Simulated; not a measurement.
**Photoemission of Si(111) with CH3**

What would XPS and angle-resolved spectra of Si(111) with CH3 look like?

Main program and level: unnamed code; DFT, PBE, plane-wave PAW, scalar-relativistic; PAW set soft_1.

**1. The structure**

The cell holds 44 atoms: 16 H, 4 C and 24 Si. Its edges and angles: a = 7.679 Å, b = 7.679 Å, c = 24.694 Å, α = 90.0°, β = 90.0°, γ = 60.0°. It derives from Si. How the cell was made: terminated face; group: CH3; share of top atoms: 1; rest: H; oxygen in back bonds: 0; lower face: H. Regions: ad, 16 atoms (4 C and 12 H); L1, 4 atoms (4 Si); L2, 4 atoms (4 Si); L3, 4 atoms (4 Si); mid, 4 atoms (4 Si); rest, 12 atoms (8 Si and 4 H). Vacuum lies along c.

**2. Relaxation**

The cut or typed positions aren't at rest, and spectra shift with geometry, so the relaxation comes first. 12 atoms are held to stand for the bulk. A dipole correction cancels the field between unlike faces.

input.yaml reads:

```yaml
crystal:
  lattice:
    - [7.6791796437, 0.0, 0.0]
    - [3.8395898218, 6.6503646517, 0.0]
    - [0.0, 0.0, 24.6937769138]
  atoms:
    - { symbol: H, position: [0.134128911, 0.0, 0.71652777] }
    - { symbol: H, position: [0.866673032, 0.133827248, 0.71652777] }
    - { symbol: H, position: [0.00050028, 0.866172752, 0.71652777] }
    - { symbol: H, position: [0.634128911, 0.0, 0.71652777] }
    - { symbol: H, position: [0.366673032, 0.133827248, 0.71652777] }
    - { symbol: H, position: [0.50050028, 0.866172752, 0.71652777] }
    - { symbol: H, position: [0.134128911, 0.5, 0.71652777] }
    - { symbol: H, position: [0.866673032, 0.633827248, 0.71652777] }
    - { symbol: H, position: [0.00050028, 0.366172752, 0.71652777] }
    - { symbol: H, position: [0.634128911, 0.5, 0.71652777] }
    - { symbol: H, position: [0.366673032, 0.633827248, 0.71652777] }
    - { symbol: H, position: [0.50050028, 0.366172752, 0.71652777] }
    - { symbol: C, position: [0.0, 0.0, 0.701949199] }
    - { symbol: C, position: [0.5, 0.0, 0.701949199] }
    - { symbol: C, position: [0.0, 0.5, 0.701949199] }
    - { symbol: C, position: [0.5, 0.5, 0.701949199] }
    - { symbol: Si, position: [0.0, 0.0, 0.628246419] }
    - { symbol: Si, position: [0.5, 0.0, 0.628246419] }
    - { symbol: Si, position: [0.0, 0.5, 0.628246419] }
    - { symbol: Si, position: [0.5, 0.5, 0.628246419] }
    - { symbol: Si, position: [0.833333333, 0.333333333, 0.596507532] }
    - { symbol: Si, position: [0.333333333, 0.333333333, 0.596507532] }
    - { symbol: Si, position: [0.833333333, 0.833333333, 0.596507532] }
    - { symbol: Si, position: [0.333333333, 0.833333333, 0.596507532] }
    - { symbol: Si, position: [0.833333333, 0.333333333, 0.501290872] }
    - { symbol: Si, position: [0.333333333, 0.333333333, 0.501290872] }
    - { symbol: Si, position: [0.833333333, 0.833333333, 0.501290872] }
    - { symbol: Si, position: [0.333333333, 0.833333333, 0.501290872] }
    - { symbol: Si, position: [0.166666667, 0.166666667, 0.469551985] }
    - { symbol: Si, position: [0.666666667, 0.166666667, 0.469551985] }
    - { symbol: Si, position: [0.166666667, 0.666666667, 0.469551985] }
    - { symbol: Si, position: [0.666666667, 0.666666667, 0.469551985] }
    - { symbol: Si, position: [0.166666667, 0.166666667, 0.374335324] }
    - { symbol: Si, position: [0.666666667, 0.166666667, 0.374335324] }
    - { symbol: Si, position: [0.166666667, 0.666666667, 0.374335324] }
    - { symbol: Si, position: [0.666666667, 0.666666667, 0.374335324] }
    - { symbol: Si, position: [0.0, 0.0, 0.342596438] }
    - { symbol: Si, position: [0.5, 0.0, 0.342596438] }
    - { symbol: Si, position: [0.0, 0.5, 0.342596438] }
    - { symbol: Si, position: [0.5, 0.5, 0.342596438] }
    - { symbol: H, position: [0.0, 0.0, 0.28347223] }
    - { symbol: H, position: [0.5, 0.0, 0.28347223] }
    - { symbol: H, position: [0.0, 0.5, 0.28347223] }
    - { symbol: H, position: [0.5, 0.5, 0.28347223] }
kpoints:
  mp_grid: { grid: [3, 3, 1] }
scf:
  occupations: { method: fermi_dirac, width: 0.02 }
  n_extra_bands: 30
hamiltonian:
  xc: pbe
  pseudopotentials: { kind: paw, paw: { folder: soft_1 } }
output:
  forces: true
  write_potential: true
  volumetric_format: []
efield:
  axis: 3
  dipole_correction: true
relax:
  f_tol: 0.03
  max_steps: 70
  constraints: [{ sites: [32, 33, 34, 35, 36, 37, 38, 39, 40, 41, 42, 43] }]
```

Command:

```sh
> dft run input.yaml --threads 4 --pin off --max-ram 11264MiB --backend cpu --events-out ev --progress --plain --runs-dir out
```

Numbers of over 12 decimals in the logs are rounded to 6 here.

What it wrote:

```text
scf.n_extra_bands = 30 over 64 filled bands (N_el = 128.0): the run solves 94 bands
Engine: dft, aarch64-unknown-linux-gnu
Pseudopotentials: kind: paw
Pseudopotential: H, paw, valence charge 1, recommended cutoff 420 eV (normal), soft_1/H.paw
Pseudopotential: C, paw, valence charge 4, recommended cutoff 420 eV (normal), soft_1/C.paw
Pseudopotential: Si, paw, valence charge 4, recommended cutoff 420 eV (normal), soft_1/Si.paw
Functional definition: PBE
  parameter kappa = 0.804
  parameter beta = 0.066725
  exchange = pbe_x(kappa = kappa, mu = beta*pi^2/3)
  correlation = pbe_c(beta = beta)
Crystal: 44 atoms, lattice volume = 1261.095 Å³
Basis set: ecut = 420 eV, 24641 PW (Γ), exchange–correlation on 108×108×360 points (8 copies of the dense FFT grid, shifted against one another)
Bands: 94, of which v1, the nominal top of the filled ones, is band 64 counted from 1 (63 counted from 0)
Symmetry: 4 space group operations
Space group: P1 (ITA 1), of the structure as read, at distance tolerance 1.1e-4 Å
k-points: 5 of 9 (time reversal used)
Non-local potential: H, projectors of the file, l = 0: 2, l = 1: 1
Non-local potential: C, projectors of the file, l = 0: 2, l = 1: 2, l = 2: 1
Non-local potential: Si, projectors of the file, l = 0: 2, l = 1: 2, l = 2: 1
PAW form: soft (Blöchl's): semilocal exchange-correlation on the pseudo side does not see the compensation charge
PAW one-centre angular grid: H, 110 points (default); XC on 64 Gauss nodes
PAW one-centre angular grid: C, 110 points (default); XC on 64 Gauss nodes
PAW one-centre angular grid: Si, 110 points (default); XC on 64 Gauss nodes
Initial density: superposition of atomic densities (neutral atoms: chi_scale 0, normalization atom)
Initial wavefunctions: pseudopotential atomic-orbital guess
Functional: x = pbe(κ = 0.804, μ = 0.219515), c = pbe(β = 0.066725)
SCF iter   1: F=—  HF=-16534.262266 eV  |F-HF|=—  |Δ(HF+E_count)|=         —  Δρ=5.76e-2  dr2=4.87e1  ethr=3.10e-3  p=-0.000 e·Å  D=-1.06e-6 V/Å  ΔV_dip=0.00 eV  dr2_dipole=7.05e-3  V_vac-E_F(+/−)=6.34/6.34 eV  ⟨swp⟩=9.2  Hψ=2941  notcnv=0  defer=37
efield: sawtooth ramp at fractional position 0.9500 (placed from the atoms, in the widest stretch of the axis that holds none; the zero of the levels goes with the place), width 0.1000; the density the first Hamiltonian is built on has a dipole p = -0.000 e·Å; the dipole correction subtracts the counter field D = -1.06e-6 V/Å, which shifts the + side's vacuum level by +0.00 eV against the − side's; the planar-averaged density in the ramp window peaks in size at 4.7e-6 e/Å³
preconditioner: auto → Resta (q_TF=auto, 1.863 Å⁻¹)  ε∞=2.6  [insulator: Δε(μ)=1.371 eV  Ē_g=8.930 eV  σ=0.020 eV  W_gap=1.00  n_scr=134 (ndim 8)  ℏωp=11.5 eV  f_vac=0.449  D(μ)=0.00/eV (n_scr^D=0)  ε∞_Penn≈2.6  vacuum switching on, ρ_ref=5.8e-3 e/Å³]
SCF iter   2: F=—  HF=-16520.882286 eV  |F-HF|=—  |Δ(HF+E_count)|=    1.34e1  Δρ=2.49e-2  dr2=7.07e0  ethr=3.10e-3  p=-0.011 e·Å  D=-1.58e-3 V/Å  ΔV_dip=0.04 eV  dr2_dipole=1.78e-1  V_vac-E_F(+/−)=5.58/5.54 eV  ⟨swp⟩=3.2  Hψ=1145  notcnv=0  defer=113
SCF iter   3: F=—  HF=-16519.289399 eV  |F-HF|=—  |Δ(HF+E_count)|=    1.59e0  Δρ=8.39e-3  dr2=1.59e0  ethr=3.10e-3  p=0.434 e·Å  D=6.23e-2 V/Å  ΔV_dip=-1.54 eV  dr2_dipole=2.51e-1  V_vac-E_F(+/−)=3.49/5.02 eV  ⟨swp⟩=4.2  Hψ=921  notcnv=0  defer=122
SCF iter   4: F=—  HF=-16519.156773 eV  |F-HF|=—  |Δ(HF+E_count)|=   1.33e-1  Δρ=2.55e-3  dr2=8.54e-1  ethr=1.25e-3  p=0.015 e·Å  D=2.12e-3 V/Å  ΔV_dip=-0.05 eV  dr2_dipole=4.21e-1  V_vac-E_F(+/−)=3.90/3.96 eV  ⟨swp⟩=3.6  Hψ=634  notcnv=0  defer=111
SCF iter   5: F=—  HF=-16519.036635 eV  |F-HF|=—  |Δ(HF+E_count)|=   1.20e-1  Δρ=1.15e-3  dr2=3.22e-2  ethr=6.67e-4  p=0.309 e·Å  D=4.43e-2 V/Å  ΔV_dip=-1.09 eV  dr2_dipole=4.26e-3  V_vac-E_F(+/−)=3.27/4.36 eV  ⟨swp⟩=4.2  Hψ=650  notcnv=0  defer=105
SCF iter   6: F=—  HF=-16519.044170 eV  |F-HF|=—  |Δ(HF+E_count)|=   7.53e-3  Δρ=6.85e-4  dr2=4.95e-3  ethr=2.51e-5  p=0.284 e·Å  D=4.07e-2 V/Å  ΔV_dip=-1.01 eV  dr2_dipole=8.44e-5  V_vac-E_F(+/−)=3.21/4.21 eV  ⟨swp⟩=4.2  Hψ=638  notcnv=0  defer=105
SCF iter   7: F=—  HF=-16519.048556 eV  |F-HF|=—  |Δ(HF+E_count)|=   4.39e-3  Δρ=1.55e-4  dr2=8.41e-4  ethr=3.86e-6  p=0.295 e·Å  D=4.23e-2 V/Å  ΔV_dip=-1.05 eV  dr2_dipole=4.95e-5  V_vac-E_F(+/−)=3.16/4.21 eV  ⟨swp⟩=2.4  Hψ=837  notcnv=0  defer=105
SCF iter   8: F=—  HF=-16519.048600 eV  |F-HF|=—  |Δ(HF+E_count)|=   4.35e-5  Δρ=4.66e-5  dr2=2.44e-5  ethr=6.57e-7  p=0.292 e·Å  D=4.18e-2 V/Å  ΔV_dip=-1.03 eV  dr2_dipole=2.49e-7  V_vac-E_F(+/−)=3.15/4.19 eV  ⟨swp⟩=2.0  Hψ=521  notcnv=0  defer=105
SCF iter   9: F=-16519.048618 eV  HF=-16519.048617 eV  |F-HF|=1.21e-6  |Δ(HF+E_count)|=   1.73e-5  Δρ=1.11e-5  dr2=1.55e-6  ethr=1.76e-8  p=0.291 e·Å  D=4.18e-2 V/Å  ΔV_dip=-1.03 eV  dr2_dipole=6.86e-9  V_vac-E_F(+/−)=3.15/4.18 eV  ⟨swp⟩=13.0  Hψ=4391  notcnv=0
SCF 1 converged in 9 iterations: F = -16519.048618 eV  dr2 = 1.55e-6
  greatest PAW one-centre occupation: 0.661 electrons in one spin orbital (limit 2), on the C atom at site 15 (counted from 0), in its partial waves of l = 0
relax step   1: F+E_penalty+E_count = -16519.04861835 eV  Δ(F+E_penalty+E_count) = +0.000e0 eV  max|allowed force component| = 1.723e0 eV/Å  Δτ_max = 0.0000 Å  (9 SCF iters, dr2 threshold 2.25e-5 eV, accepted)
Initial density: handed on by an earlier stage of this run
Initial wavefunctions: those handed on with the density
iter 1 solved again at ethr=8.87e-4 eV; its pass at ethr=3.10e-3 eV (dr2=1.14e0 eV) is discarded
SCF iter   1: F=—  HF=-16519.625407 eV  |F-HF|=—  |Δ(HF+E_count)|=         —  Δρ=1.32e-2  dr2=1.16e0  ethr=8.87e-4  p=0.291 e·Å  D=4.18e-2 V/Å  ΔV_dip=-1.03 eV  dr2_dipole=1.16e-2  V_vac-E_F(+/−)=3.10/4.14 eV  ⟨swp⟩=1.0  Hψ=2135  notcnv=0  defer=81
efield: sawtooth ramp at fractional position 0.9500 (handed on by an earlier solve), width 0.1000; the density the first Hamiltonian is built on has a dipole p = 0.291 e·Å; the dipole correction subtracts the counter field D = 4.18e-2 V/Å, which shifts the + side's vacuum level by -1.03 eV against the − side's; the planar-averaged density in the ramp window peaks in size at 5.5e-6 e/Å³
preconditioner: auto → Resta (q_TF=auto, 1.863 Å⁻¹)  ε∞=2.8  [insulator: Δε(μ)=1.051 eV  Ē_g=8.818 eV  σ=0.020 eV  W_gap=1.00  n_scr=134 (ndim 8)  ℏωp=11.8 eV  f_vac=0.469  D(μ)=0.00/eV (n_scr^D=0)  ε∞_Penn≈2.8  vacuum switching on, ρ_ref=5.6e-3 e/Å³]
[...]
WARN: The output density's exchange-correlation potential varies sharply where the density is thin. Do not read a vacuum level from v_tot or v_xc, or from such a field of the output density. On a cell that repeats whose density bears no net charge and no dipole along the vacuum's axis use v_es (v_loc + v_h of the components); under efield.dipole_correction with no amplitude use v_es + v_field, which holds any externa [...]
SCF converged after 7 iterations
Free energy (F): -16519.548843 eV
Harris-Foulkes:  -16519.548843 eV  (|F-HF|=1.28e-8)
Internal energy: -16519.548843 eV  (E = F + TS)
E sigma→0 (E₀):  -16519.548843 eV
Fermi energy:    0.788091 eV
Dipole field:    D = 0.032964 V/Å  (p = 0.229733 e·Å, saw-weighted, corrected)
Work function:   Φ+ = 3.2955 eV   Φ− = 4.1095 eV
Levels:          The Fermi level and band energies are counted from a zero that moves with the ramp; work functions are not
--- Per-component energies (eV) ---
  E_band       = -677.980231
  E_kinetic    = 1549.819070
  E_local      = -33433.196242  (includes V_loc(G=0)·N_el)
  E_nonlocal   = 650.267143
  E_hartree    = 16101.242149
  E_xc         = -1685.059523
  E_vxc        = -1560.210732  (∫ρ·V_xc dr)
  E_paw        = -12689.808399  (= ΣΔE_a)
  E_vpaw       = -84.015902  (= ΣTr[D̂ρ^β])
  E_aug_tail   = -0.016307  (compensation charges beyond the density's cutoff)
  E_efield     = 0.003786  (sawtooth field / dipole correction)
  E_vefield    = -3.105942  (∫n·V_field dr)
  E_ewald      = 12987.199480
  E_smearing   = -0.000000  (= −TS)
  E_closure    = 0.000000  (closes the sum)
  Σ components = -16519.548843   (vs F -16519.548843, Δ=0.00e0)
--- Forces (eV/Å), atoms counted from 1 ---
  atom   1  H      0.00209359     0.00060773     0.00013483
  atom   2  H     -0.00166235     0.00153588     0.00012189
  atom   3  H     -0.00059914    -0.00215944     0.00013302
  atom   4  H      0.00209359     0.00060773     0.00013483
  atom   5  H     -0.00166235     0.00153588     0.00012189
  atom   6  H     -0.00059914    -0.00215944     0.00013302
  atom   7  H      0.00209359     0.00060773     0.00013483
  atom   8  H     -0.00166235     0.00153588     0.00012189
  atom   9  H     -0.00059914    -0.00215944     0.00013302
  atom  10  H      0.00209359     0.00060773     0.00013483
  atom  11  H     -0.00166235     0.00153588     0.00012189
  atom  12  H     -0.00059914    -0.00215944     0.00013302
  atom  13  C      0.00000138    -0.00000238     0.00022533
  atom  14  C      0.00000138    -0.00000238     0.00022533
  atom  15  C      0.00000138    -0.00000238     0.00022533
  atom  16  C      0.00000138    -0.00000238     0.00022533
  atom  17  Si     0.00001069    -0.00000856    -0.00031108
  atom  18  Si     0.00001069    -0.00000856    -0.00031108
  atom  19  Si     0.00001069    -0.00000856    -0.00031108
  atom  20  Si     0.00001069    -0.00000856    -0.00031108
  atom  21  Si     0.00000097     0.00000702     0.00089053
  atom  22  Si     0.00000097     0.00000702     0.00089053
  atom  23  Si     0.00000097     0.00000702     0.00089053
  atom  24  Si     0.00000097     0.00000702     0.00089053
  atom  25  Si    -0.00003739    -0.00000381     0.00000454
  atom  26  Si    -0.00003739    -0.00000381     0.00000454
  atom  27  Si    -0.00003739    -0.00000381     0.00000454
  atom  28  Si    -0.00003739    -0.00000381     0.00000454
  atom  29  Si     0.00002528     0.00001205     0.00026038
  atom  30  Si     0.00002528     0.00001205     0.00026038
  atom  31  Si     0.00002528     0.00001205     0.00026038
  atom  32  Si     0.00002528     0.00001205     0.00026038
  atom  33  Si     0.00016124     0.00001125    -0.07666100
  atom  34  Si     0.00016124     0.00001125    -0.07666100
  atom  35  Si     0.00016124     0.00001125    -0.07666100
  atom  36  Si     0.00016124     0.00001125    -0.07666100
  atom  37  Si    -0.00005041    -0.00000311     0.84824439
  atom  38  Si    -0.00005041    -0.00000311     0.84824439
  atom  39  Si    -0.00005041    -0.00000311     0.84824439
  atom  40  Si    -0.00005041    -0.00000311     0.84824439
  atom  41  H      0.00004624     0.00000297    -0.77297345
  atom  42  H      0.00004624     0.00000297    -0.77297345
  atom  43  H      0.00004624     0.00000297    -0.77297345
  atom  44  H      0.00004624     0.00000297    -0.77297345
  max |Σ_I F_I| component: 2.78e-4 eV/Å
--- Band table (eV; the first three rows and the last of 5) ---
  k-point 0: bands = [... 60 lower, -0.1767, -0.1767, 0.2505, 0.2506, 1.3338, 1.3338, 1.3338, 1.9356, ... 26 higher]
  k-point 1: bands = [... 60 lower, -1.0587, -0.7811, -0.6699, -0.1484, 1.4865, 2.0840, 2.2551, 2.2587, ... 26 higher]
  k-point 2: bands = [... 60 lower, -1.0587, -0.7811, -0.6699, -0.1484, 1.4865, 2.0840, 2.2547, 2.2589, ... 26 higher]
  k-point 4: bands = [... 60 lower, -1.6288, -0.9633, -0.9632, -0.9631, 2.6072, 2.8143, 2.8144, 2.8145, ... 26 higher]
--- Relaxed structure (5 steps of the walk, 5 accepted, 0 SCFs on fresh bases) ---
  F+E_penalty+E_count = -16519.54884333 eV   max|allowed force component| = 2.159e-3 eV/Å
  atoms:
    - { symbol: H, position: [0.121576, 0.021122, 0.723880] }
    - { symbol: H, position: [0.857428, 0.121523, 0.723891] }
    - { symbol: H, position: [0.021177, 0.857374, 0.723889] }
    - { symbol: H, position: [0.621576, 0.021122, 0.723880] }
    - { symbol: H, position: [0.357428, 0.121523, 0.723891] }
    - { symbol: H, position: [0.521177, 0.857374, 0.723889] }
    - { symbol: H, position: [0.121576, 0.521122, 0.723880] }
    - { symbol: H, position: [0.857428, 0.621523, 0.723891] }
    - { symbol: H, position: [0.021177, 0.357374, 0.723889] }
    - { symbol: H, position: [0.621576, 0.521122, 0.723880] }
    - { symbol: H, position: [0.357428, 0.621523, 0.723891] }
    - { symbol: H, position: [0.521177, 0.357374, 0.723889] }
    - { symbol: C, position: [5.1400807032911116e-5, 6.257138432157957e-6, 0.707982] }
    - { symbol: C, position: [0.500051, 6.257138432157954e-6, 0.707982] }
    - { symbol: C, position: [5.1400807032919715e-5, 0.500006, 0.707982] }
    - { symbol: C, position: [0.500051, 0.500006, 0.707982] }
    - { symbol: Si, position: [2.610852091747234e-5, 4.008541252036198e-6, 0.630341] }
    - { symbol: Si, position: [0.500026, 4.008541252036198e-6, 0.630341] }
    - { symbol: Si, position: [2.610852091750049e-5, 0.500004, 0.630341] }
    - { symbol: Si, position: [0.500026, 0.500004, 0.630341] }
    - { symbol: Si, position: [0.833358, 0.333337, 0.597853] }
    - { symbol: Si, position: [0.333358, 0.333337, 0.597853] }
    - { symbol: Si, position: [0.833358, 0.833337, 0.597853] }
    - { symbol: Si, position: [0.333358, 0.833337, 0.597853] }
    - { symbol: Si, position: [0.833351, 0.333335, 0.502243] }
    - { symbol: Si, position: [0.333351, 0.333335, 0.502243] }
    - { symbol: Si, position: [0.833351, 0.833335, 0.502243] }
    - { symbol: Si, position: [0.333351, 0.833335, 0.502243] }
    - { symbol: Si, position: [0.166682, 0.166668, 0.469925] }
    - { symbol: Si, position: [0.666682, 0.166668, 0.469925] }
    - { symbol: Si, position: [0.166682, 0.666668, 0.469925] }
    - { symbol: Si, position: [0.666682, 0.666668, 0.469925] }
    - { symbol: Si, position: [0.166667, 0.166666667, 0.374335324] }
    - { symbol: Si, position: [0.666667, 0.166666667, 0.374335324] }
    - { symbol: Si, position: [0.166666667, 0.666666667, 0.374335324] }
    - { symbol: Si, position: [0.666666667, 0.666666667, 0.374335324] }
    - { symbol: Si, position: [0.0, 0.0, 0.342596438] }
    - { symbol: Si, position: [0.5, 0.0, 0.342596438] }
    - { symbol: Si, position: [0.0, 0.5, 0.342596438] }
    - { symbol: Si, position: [0.5, 0.5, 0.342596438] }
    - { symbol: H, position: [0.0, 0.0, 0.28347223] }
    - { symbol: H, position: [0.5, 0.0, 0.28347223] }
    - { symbol: H, position: [0.0, 0.5, 0.28347223] }
    - { symbol: H, position: [0.5, 0.5, 0.28347223] }
```

Wall time 70 s (4 threads of Arm Neoverse V2, shared host); peak memory 2.5 GiB; 4.5 min of CPU time.

The steps of the relaxation:

| step | energy less that of the first step (eV) | largest force component (eV/Å) |
| --- | --- | --- |
| 1 | 0.0000 | 1.7231 |
| 2 | -0.3966 | 0.9207 |
| 3 | -0.4919 | 0.2929 |
| 4 | -0.4992 | 0.0869 |
| 5 | -0.5002 | 0.0022 |

The run keeps the 4 symmetry operations that it works with, so distortions that break them were not tested.

The atoms that moved most (Å):

| atom | dx | dy | dz | length |
| --- | --- | --- | --- | --- |
| H11 | -0.118 | -0.082 | 0.182 | 0.232 |
| H2 | -0.118 | -0.082 | 0.182 | 0.232 |
| H5 | -0.118 | -0.082 | 0.182 | 0.232 |
| H8 | -0.118 | -0.082 | 0.182 | 0.232 |
| H1 | -0.015 | 0.140 | 0.182 | 0.230 |
| H4 | -0.015 | 0.140 | 0.182 | 0.230 |
| H7 | -0.015 | 0.140 | 0.182 | 0.230 |
| H10 | -0.015 | 0.140 | 0.182 | 0.230 |

Numbers from this step:

| Property | Result |
| --- | --- |
| free energy | -16519.5488 eV |
| Fermi energy | 0.7881 eV |
| symmetry operations | 4 |
| gap on the k-mesh | 1.083 eV |
| ionisation potential, upper face | 3.833 eV |
| upper vacuum level less the lowest empty level (Kohn–Sham affinity) | 2.750 eV |
| ionisation potential, lower face | 4.647 eV |

The relaxation ends 11 meV an atom lower, with a largest force component of 0.0022 eV/Å on the free atoms.

(Continued in part 2 of 4.)

[Logs are printed without paths, hosts, clocks, repeated set-up lines and the standing remarks that a program may print on its own settings, such as how far it seeks lower states.]

[Hosts, paths, dates, database ids (printed as entryN), source tags and the programs' standing remarks are cut or masked in the printed files.]

[Maps of the electrostatic potential energy from the program leave out the sawtooth potential of an applied field or a dipole correction, so their vacuum need not be flat; work functions include it.]
